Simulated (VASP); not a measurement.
# Al2GaN3 (Cmc2_1) in VASP: density of states with PBE

Aim: the density of states of Al2GaN3 with PBE.

All numbers are computed with VASP 6.6.1; they aren't measurements. Logs are shortened: lines on timing, memory, paths and dates and some standing lists are left out, and cuts for length are marked.

## Step 1: The crystal as given

Symmetry: Cmc2_1, No. 36, orthorhombic system. Conventional cell: a = 9.470 Å, b = 5.465 Å, c = 5.102 Å, α = 90.00°, β = 90.00°, γ = 90.00°. Al (site symmetry 1) has 4 N at 1.90 to 1.91 Å as nearest neighbours. Ga (site symmetry m) is surrounded by 4 N at 1.97 to 1.98 Å. N (site symmetry 1) is surrounded by 3 Al at 1.90 to 1.91 Å and 1 Ga at 1.97 Å. N (site symmetry m) is surrounded by 2 Al at 1.90 Å and 2 Ga at 1.97 to 1.98 Å.

The cell was built by a generator and needn't be a form met in nature.

## Step 2: Density of states, PBE

POSCAR reads:

```
Al2GaN3
1.0
    4.7350300000     -2.7324000000      0.0000000000
    4.7350300000      2.7324000000      0.0000000000
    0.0000000000      0.0000000000      5.1019400000
Al Ga N
4 2 6
Direct
    0.8334810000      0.5022990000      0.0003630000
    0.4977010000      0.1665190000      0.0003630000
    0.5022990000      0.8334810000      0.5003630000
    0.1665190000      0.4977010000      0.5003630000
    0.1690180000      0.8309820000      0.0007250000
    0.8309820000      0.1690180000      0.5007250000
    0.1666850000      0.4906090000      0.8749670000
    0.5093910000      0.8333150000      0.8749670000
    0.8242200000      0.1757800000      0.8887560000
    0.1757800000      0.8242200000      0.3887560000
    0.4906090000      0.1666850000      0.3749670000
    0.8333150000      0.5093910000      0.3749670000
```

INCAR.step1 reads:

```
ALGO = Fast
EDIFF = 1E-6
ENCUT = 520
GGA = PE
ISIF = 2
ISMEAR = 0
KPAR = 4
LASPH = True
LCHARG = True
LREAL = False
LWAVE = False
NBANDS = 46
NELM = 60
PREC = Accurate
SIGMA = 0.03
```

KPOINTS.step1 reads:

```
k-points
0
Gamma
  6 6 6
```

INCAR.step2 reads:

```
ALGO = Fast
EDIFF = 1E-6
ENCUT = 520
GGA = PE
ICHARG = 11
ISIF = 2
ISMEAR = -5
KPAR = 4
LASPH = True
LCHARG = False
LORBIT = 11
LREAL = False
LWAVE = False
NBANDS = 46
NEDOS = 2001
NELM = 60
PREC = Accurate
SIGMA = 0.03
```

KPOINTS.step2 reads:

```
k-points
0
Gamma
  9 9 9
```

Potentials or basis: VASP PAW PBE potentials, release 64 (Al, Ga_d, N).

Started as:

```sh
> cat potpaw_PBE.64/Al/POTCAR potpaw_PBE.64/Ga_d/POTCAR potpaw_PBE.64/N/POTCAR > POTCAR
> cp INCAR.step1 INCAR
> cp KPOINTS.step1 KPOINTS
> mpirun -np 4 vasp_std > vasp.out
> cp INCAR.step2 INCAR
> cp KPOINTS.step2 KPOINTS
> mpirun -np 4 vasp_std > vasp.out
```

OUTCAR:

```text
EDIFF = 1E-6
   ENCUT = 520
   GGA = PE
   ICHARG = 11
   ISIF = 2
   ISMEAR = -5
   LASPH = True
   LORBIT = 11
   LREAL = False
   NELM = 60
   PREC = Accurate

 ion  position               nearest neighbor table
   1  0.833  0.502  0.000-   9 1.90   8 1.90   7 1.90  12 1.91   4 3.13   4 3.13   3 3.13   3 3.13
                             6 3.14   6 3.14   2 3.14   2 3.14   2 3.18
   2  0.498  0.167  0.000-   9 1.90   7 1.90   8 1.90  11 1.91   3 3.13   3 3.13   4 3.13   4 3.13
                             6 3.14   6 3.14   1 3.14   1 3.14   1 3.18
   3  0.502  0.833  0.500-  10 1.90  12 1.90  11 1.90   8 1.91   2 3.13   2 3.13   1 3.13   1 3.13
                             5 3.14   5 3.14   4 3.14   4 3.14   4 3.18
   4  0.167  0.498  0.500-  10 1.90  11 1.90  12 1.90   7 1.91   1 3.13   1 3.13   2 3.13   2 3.13
                             5 3.14   5 3.14   3 3.14   3 3.14   3 3.18
   5  0.169  0.831  0.001-   9 1.97   8 1.97   7 1.97  10 1.98   3 3.14   4 3.14   3 3.14   4 3.14

   6  0.831  0.169  0.501-  10 1.97  11 1.97  12 1.97   9 1.98   1 3.14   2 3.14   1 3.14   2 3.14

   7  0.167  0.491  0.875-   2 1.90   1 1.90   4 1.91   5 1.97
   8  0.509  0.833  0.875-   1 1.90   2 1.90   3 1.91   5 1.97
   9  0.824  0.176  0.889-   1 1.90   2 1.90   5 1.97   6 1.98
  10  0.176  0.824  0.389-   3 1.90   4 1.90   6 1.97   5 1.98
  11  0.491  0.167  0.375-   4 1.90   3 1.90   2 1.91   6 1.97
  12  0.833  0.509  0.375-   3 1.90   4 1.90   1 1.91   6 1.97

  LATTYP: Found a base centered orthorhombic cell.
 ALAT       =     5.4648000000
 B/A-ratio  =     1.7329197775
 C/A-ratio  =     0.9336004977

  Lattice vectors:

 A1 = (  -4.7350300000,  -2.7324000000,   0.0000000000)
 A2 = (   4.7350300000,  -2.7324000000,   0.0000000000)
 A3 = (   0.0000000000,   0.0000000000,   5.1019400000)

Analysis of symmetry for initial positions (statically):
=====================================================================
 Subroutine PRICEL returns:
 Original cell was already a primitive cell.

 Routine SETGRP: Setting up the symmetry group for a
 base centered orthorhombic supercell.

 Subroutine GETGRP returns: Found  4 space group operations
 (whereof  2 operations were pure point group operations)
 out of a pool of  8 trial point group operations.

The static configuration has the point symmetry C_1h.
 The point group associated with its full space group is C_2v.

Analysis of symmetry for dynamics (positions and initial velocities):
=====================================================================
 Subroutine PRICEL returns:
 Original cell was already a primitive cell.

 Routine SETGRP: Setting up the symmetry group for a
 base centered orthorhombic supercell.

 Subroutine GETGRP returns: Found  4 space group operations
 (whereof  2 operations were pure point group operations)
 out of a pool of  8 trial point group operations.

The dynamic configuration has the point symmetry C_1h.
 The point group associated with its full space group is C_2v.

 Subroutine INISYM returns: Found  4 space group operations
 (whereof  2 operations are pure point group operations),
 and found     1 'primitive' translations

----------------------------------------------------------------------------------------

                                     Primitive cell

  volume of cell :     132.0178

  direct lattice vectors                    reciprocal lattice vectors
     4.735030000 -2.732400000  0.000000000     0.105595952 -0.182989313  0.000000000
     4.735030000  2.732400000  0.000000000     0.105595952  0.182989313  0.000000000
     0.000000000  0.000000000  5.101940000     0.000000000  0.000000000  0.196003873

  length of vectors
     5.466856397  5.466856397  5.101940000     0.211271375  0.211271375  0.196003873

  position of ions in fractional coordinates (direct lattice)
     0.833481000  0.502299000  0.000363000
     0.497701000  0.166519000  0.000363000
     0.502299000  0.833481000  0.500363000
     0.166519000  0.497701000  0.500363000
     0.169018000  0.830982000  0.000725000
     0.830982000  0.169018000  0.500725000
     0.166685000  0.490609000  0.874967000
     0.509391000  0.833315000  0.874967000
     0.824220000  0.175780000  0.888756000
     0.175780000  0.824220000  0.388756000
     0.490609000  0.166685000  0.374967000
     0.833315000  0.509391000  0.374967000

  ion indices of the primitive-cell ions
   primitive index   ion index
                 1           1
                 2           2
                 3           3
                 4           4
                 5           5
                 6           6
                 7           7
                 8           8
                 9           9
                10          10
                11          11
                12          12

----------------------------------------------------------------------------------------

 KPOINTS: k-points

Automatic generation of k-mesh.
 Grid dimensions read from file:
 generate k-points for:    9    9    9

 Generating k-lattice:

  Cartesian coordinates                     Fractional coordinates (reciprocal lattice)
     0.011732884 -0.020332146  0.000000000     0.111111111  0.000000000  0.000000000
     0.011732884  0.020332146  0.000000000     0.000000000  0.111111111  0.000000000
     0.000000000  0.000000000  0.021778208     0.000000000  0.000000000  0.111111111

  Length of vectors
     0.023474597  0.023474597  0.021778208

  Shift w.r.t. Gamma in fractional coordinates (k-lattice)
     0.000000000  0.000000000  0.000000000

 TETIRR: Found   1097 inequivalent tetrahedra from     4374

 Subroutine IBZKPT returns following result:
 ===========================================

 Found    125 irreducible k-points:

 Following reciprocal coordinates:
            Coordinates               Weight
  0.000000  0.000000  0.000000      1.000000
  0.111111  0.000000  0.000000      4.000000
  0.222222  0.000000  0.000000      4.000000
  0.333333  0.000000  0.000000      4.000000
  0.444444  0.000000  0.000000      4.000000
  0.111111  0.111111  0.000000      2.000000
[... 16 lines left out ...]
 -0.333333  0.333333  0.000000      2.000000
  0.444444  0.444444  0.000000      2.000000
 [... further k-points ...]
   k-points           NKPTS =    125   k-points in BZ     NKDIM =    125   number of bands    NBANDS=     46
   number of dos      NEDOS =   2001   number of ions     NIONS =     12
   total plane-waves  NPLWV =  70560
   dimension x,y,z NGX =    42 NGY =   42 NGZ =   40
   dimension x,y,z NGXF=    84 NGYF=   84 NGZF=   80
   ions per type =               4   2   6
   NGX,Y,Z   is equivalent  to a cutoff of  12.77, 12.77, 13.03 a.u.
   NGXF,Y,Z  is equivalent  to a cutoff of  25.54, 25.54, 26.07 a.u.
 SYSTEM =  unknown system
   PREC   = accura    normal or accurate (medium, high low for compatibility)
   ISTART =      0    job   : 0-new  1-cont  2-samecut
   ICHARG =     11    charge: 1-file 2-atom 10-const
   ISPIN  =      1    spin polarized calculation?
   LNONCOLLINEAR =      F non collinear calculations
   LSORBIT =      F    spin-orbit coupling
   LASPH  =      T    aspherical Exc in radial PAW
   ENCUT  =  520.0 eV  38.22 Ry    6.18 a.u.  10.16 10.16  9.49*2*pi/ulx,y,z
   NELM   =     60;   NELMIN=  2; NELMDL=  0     # of ELM steps
   EDIFF  = 0.1E-05   stopping-criterion for ELM
   LREAL  =      F    real-space projection
   EDIFFG = 0.1E-04   stopping-criterion for IOM
   NSW    =      0    number of steps for IOM
   IBRION =     -1    ionic relax: 0-MD 1-quasi-New 2-CG
   NFREE  =      0    steps in history (QN), initial steepest desc. (CG)
   ISIF   =      2    stress and relaxation
   ISYM   =      2    0-nonsym 1-usesym 2-fastsym
   POTIM  = 0.5000    time-step for ionic-motion
   TEBEG  =    0.0;   TEEND  =   0.0 temperature during run
   PSTRESS=    0.0 pullay stress
   NELECT =      68.0000    total number of electrons
   NUPDOWN=      -1.0000    fix difference up-down
   EMIN   =  10.00;   EMAX   =-10.00  energy-range for DOS
   EFERMI =   0.00;   METHOD = LEGACY
   ISMEAR =    -5;   SIGMA  =   0.03  broadening in eV -4-tet -1-fermi 0-gaus
   EFERMI_NEDOS =   21; number of points for ismear=-14 and -15
   IALGO  =     68    algorithm
   IMIX   =      4    mixing-type and parameters
     AMIX     =   0.40;   BMIX     =  1.00
     AMIX_MAG =   1.60;   BMIX_MAG =  1.00
  volume/ion in A,a.u.               =      11.00        74.24
  Fermi-wavevector in a.u.,A,eV,Ry     =   1.312302  2.479891 23.431079  1.722136
  Thomas-Fermi vector in A             =   2.442703
   LORBIT       =     11    0 simple, 1 ext, 2 COOP (PROOUT), +10 PAW based schemes
   GGA     = PE    functional components
   LHFCALC =     F    Hartree Fock is set to
   AEXX    =    0.0000 exact exchange contribution
   IVDW    =     0    specifies the selected vdW correction
   LEPSILON=     F    determine dielectric tensor
   LRPA    =     F    only Hartree local field effects (RPA)
 non-spin polarized calculation
 RMM-DIIS sequential band-by-band and
 Fermi weights with tetrahedron method with Bloechl corrections
  energy-cutoff  :      520.00
  volume of cell :      132.02
 maximum number of plane-waves:      3588
 NGX is ok and might be reduce to    42

 number of electron      68.0000023 magnetization

 Free energy of the ion-electron system (eV)
  ---------------------------------------------------
  ext. energy  EPLUGINS =         0.00000000
  ---------------------------------------------------
  free energy    TOTEN  =       -83.85645559 eV

  energy without entropy =      -83.85645559  energy(sigma->0) =      -83.85645559

 E-fermi :   5.5677     XC(G=0): -11.0826

 val. band max:        5.5590167924   @ k =   0.0000   0.0000   0.0000
 cond. band min:       8.8053631392   @ k =   0.0000   0.0000   0.0000
 fundamental gap:      3.2463463468
 Fermi energy:         5.5676816905

 k-point     1 :       0.0000    0.0000    0.0000
  band No.  band energies     occupation
      1      -9.6647      2.00000
      2      -8.5693      2.00000
      3      -8.3128      2.00000
      4      -8.0976      2.00000
      5      -8.0892      2.00000
      6      -8.0068      2.00000
[... 38 lines left out ...]
     45      15.7372      0.00000
     46      16.1438      0.00000

 k-point     2 :       0.1111    0.0000    0.0000
  band No.  band energies     occupation
      1      -9.6177      2.00000
      2      -8.5689      2.00000
      3      -8.3173      2.00000
      4      -8.1622      2.00000
      5      -8.0422      2.00000
      6      -8.0022      2.00000
[... 38 lines left out ...]
     45      15.5759      0.00000
     46      15.8322      0.00000

 k-point     3 :       0.2222    0.0000    0.0000
  band No.  band energies     occupation
      1      -9.4817      2.00000
      2      -8.5761      2.00000
      3      -8.3386      2.00000
      4      -8.2352      2.00000
      5      -8.0129      2.00000
      6      -7.9888      2.00000
[... 1018 lines left out ...]
     45      15.4369      0.00000
     46      15.5425      0.00000

 k-point    24 :       0.4444    0.4444    0.0000
  band No.  band energies     occupation
      1      -9.0156      2.00000
      2      -8.7575      2.00000
      3      -8.5839      2.00000
      4      -8.0635      2.00000
      5      -8.0503      2.00000
      6      -8.0246      2.00000
[... 38 lines left out ...]
     45      14.5581      0.00000
     46      15.8694      0.00000

 [... further k-points ...]
[... 5 lines left out ...]
  --------------------------------------------------------------------------------------
  -------------------------------------------------------------------------------------
  Total       -0.2297169     -0.2294552     -0.2308960      0.0000000      0.0000000      0.0000000
  in kB       -2.7878608     -2.7846848     -2.8021707      0.0000000      0.0000000      0.0000000
  external PRESSURE =      -2.7915721 kB  Pullay stress =       0.0000000 kB

 VOLUME and BASIS-vectors are now :
 -----------------------------------------------------------------------------
  energy-cutoff  :      520.00
  volume of cell :      132.02
      direct lattice vectors                 reciprocal lattice vectors
     4.735030000 -2.732400000  0.000000000     0.105595952 -0.182989313  0.000000000
     4.735030000  2.732400000  0.000000000     0.105595952  0.182989313  0.000000000
     0.000000000  0.000000000  5.101940000     0.000000000  0.000000000  0.196003873

 POSITION                                       TOTAL-FORCE (eV/Angst)
 -----------------------------------------------------------------------------------
      6.32496     -0.90492      0.00185         0.000861     -0.001052     -0.001038
      3.14510     -0.90492      0.00185        -0.000861     -0.001052     -0.001038
      6.32496      0.90492      2.55282         0.000861      0.001052     -0.001038
      3.14510      0.90492      2.55282        -0.000861      0.001052     -0.001038
      4.73503      1.80875      0.00370        -0.000000     -0.003807      0.002220
      4.73503     -1.80875      2.55467        -0.000000      0.003807      0.002220
      3.11231      0.88509      4.46403         0.002340     -0.000392      0.000325
      6.35775      0.88509      4.46403        -0.002340     -0.000392      0.000325
      4.73503     -1.77180      4.53438        -0.000000     -0.005809     -0.000796
      4.73503      1.77180      1.98341        -0.000000      0.005809     -0.000796
      3.11231     -0.88509      1.91306         0.002340      0.000392      0.000325
      6.35775     -0.88509      1.91306        -0.002340      0.000392      0.000325
 -----------------------------------------------------------------------------------
    total drift:                                0.000000     -0.000000      0.000752

  FREE ENERGIE OF THE ION-ELECTRON SYSTEM (eV)
  ---------------------------------------------------
  free  energy   TOTEN  =       -83.8564555877 eV

  energy  without entropy=      -83.8564555877  energy(sigma->0) =      -83.85645559

 total charge

# of ion       s       p       d       tot
------------------------------------------
    1        0.368   0.431   0.000   0.800
    2        0.368   0.431   0.000   0.800
    3        0.368   0.431   0.000   0.800
    4        0.368   0.431   0.000   0.800
    5        0.777   0.862  10.162  11.802
    6        0.777   0.862  10.162  11.802
    7        1.222   2.594   0.000   3.816
    8        1.222   2.594   0.000   3.816
    9        1.224   2.566   0.000   3.789
   10        1.224   2.566   0.000   3.789
   11        1.222   2.594   0.000   3.816
   12        1.222   2.594   0.000   3.816
--------------------------------------------------
tot         10.363  18.956  20.325  49.644
```

It took 7.2 min on 4 MPI ranks of Intel Xeon Platinum 8259CL at 2.50GHz (Skylake/Cascade Lake), shared host; peak memory 0.66 GiB.

What came out:

```
Valence electrons inside the program's atomic spheres : Al 0.80; Ga 11.80; N 3.82, 3.79
```

States per cell in windows of 0.5 eV (zero at the valence-band top; states under -8 eV left out):
```
from (eV)  total  N9_p  N10_p  N7_p  N8_p  N11_p  N12_p
     -8.0   0.00  0.00   0.00  0.00  0.00   0.00   0.00
     -7.5   0.00  0.00   0.00  0.00  0.00   0.00   0.00
     -7.0   0.00  0.00   0.00  0.00  0.00   0.00   0.00
     -6.5   0.04  0.00   0.00  0.00  0.00   0.00   0.00
     -6.0   2.17  0.12   0.12  0.09  0.09   0.09   0.09
     -5.5   2.16  0.12   0.12  0.09  0.09   0.09   0.09
     -5.0   3.22  0.15   0.15  0.18  0.18   0.18   0.18
     -4.5   2.01  0.08   0.08  0.12  0.12   0.12   0.12
     -4.0   1.86  0.10   0.10  0.11  0.11   0.11   0.11
     -3.5   2.27  0.14   0.14  0.15  0.15   0.15   0.15
     -3.0   2.79  0.18   0.18  0.19  0.19   0.19   0.19
     -2.5   3.69  0.26   0.26  0.28  0.28   0.28   0.28
     -2.0   3.71  0.29   0.29  0.30  0.30   0.30   0.30
     -1.5   5.21  0.40   0.40  0.47  0.47   0.47   0.47
     -1.0   5.10  0.51   0.51  0.44  0.44   0.44   0.44
     -0.5   1.71  0.18   0.18  0.16  0.16   0.16   0.16
      0.0   0.00  0.00   0.00  0.00  0.00   0.00   0.00
      0.5   0.00  0.00   0.00  0.00  0.00   0.00   0.00
      1.0   0.00  0.00   0.00  0.00  0.00   0.00   0.00
      1.5   0.00  0.00   0.00  0.00  0.00   0.00   0.00
      2.0   0.00  0.00   0.00  0.00  0.00   0.00   0.00
      2.5   0.00  0.00   0.00  0.00  0.00   0.00   0.00
      3.0   0.00  0.00   0.00  0.00  0.00   0.00   0.00
      3.5   0.06  0.00   0.00  0.00  0.00   0.00   0.00
      4.0   0.15  0.00   0.00  0.00  0.00   0.00   0.00
      4.5   0.86  0.02   0.02  0.02  0.02   0.02   0.02
      5.0   1.97  0.04   0.04  0.04  0.04   0.04   0.04
      5.5   3.15  0.07   0.07  0.06  0.06   0.06   0.06
      6.0   2.26  0.06   0.06  0.05  0.05   0.05   0.05
      6.5   2.24  0.08   0.08  0.05  0.05   0.05   0.05
      7.0   1.43  0.05   0.05  0.04  0.04   0.04   0.04
      7.5   2.17  0.07   0.07  0.07  0.07   0.07   0.07
```
